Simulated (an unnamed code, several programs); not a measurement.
Ga2PN, ordered on the zincblende lattice (P-4m2) with 4 atoms a cell, relaxed with PBE in the unnamed code (plane waves, PAW): it is tetragonal, P-4m2 (No. 115); conventional cell a = 3.566 Å, c = 5.019 Å, 15.96 Å³ an atom. Around N lie 4 Ga at 2.07 Å; around Ga lie 2 N at 2.07 Å and 2 P at 2.31 Å; around P lie 4 Ga at 2.31 Å. The cell was then scaled with its shape and fractional coordinates held, which makes it stiffer than a relaxed compression. The calculation is spin-unpolarised, and the structure need not be a phase that has been made.

```tsv
V (Å³/atom)	E (meV/atom)
15.003	22.03
15.481	5.26
15.960	0.00
16.918	17.29
```

Q: Pass a cubic E = c₀ + c₁u + c₂u² + c₃u³, with u = V − 15.841 Å³, through these points.

A: c₀ = 0.32, c₁ = -5.326, c₂ = 22.377, c₃ = -2.6027 (meV and Å³).

Q: Where is the minimum, and what bulk modulus follows?

A: dE/du = 0 at u = +0.122, so V₀ = 15.96 Å³. B = V₀ d²E/dV² = 15.96 × (2c₂ + 6c₃u) = 15.96 × 42.856 = 684 meV/Å³, and 1 meV/Å³ is 0.16022 GPa: 110 GPa. A third-order Birch-Murnaghan fit to all five points gives 15.96 Å³ and 108 GPa.

Q: Predict the energy and the pressure at the withheld volume, 16.439 Å³.

A: With u = +0.598: E ≈ 4.58 meV and P = −dE/dV ≈ -2.99 GPa. The run gives 4.53 meV and, from its stress, -2.97 GPa.

Timing: 5 of the runs behind this (PBE single point; inputs of 4 atoms) needed 2 to 2.5 s of wall time each (median 2 s), on 2 threads of Arm Neoverse V1. Launch command: `dft run input.yaml --threads 2 --pin off --max-ram 2764MiB --backend cpu --events-out ev --progress --plain --runs-dir out`. The hosts were shared, so the times are rough. The unnamed code was a development build.
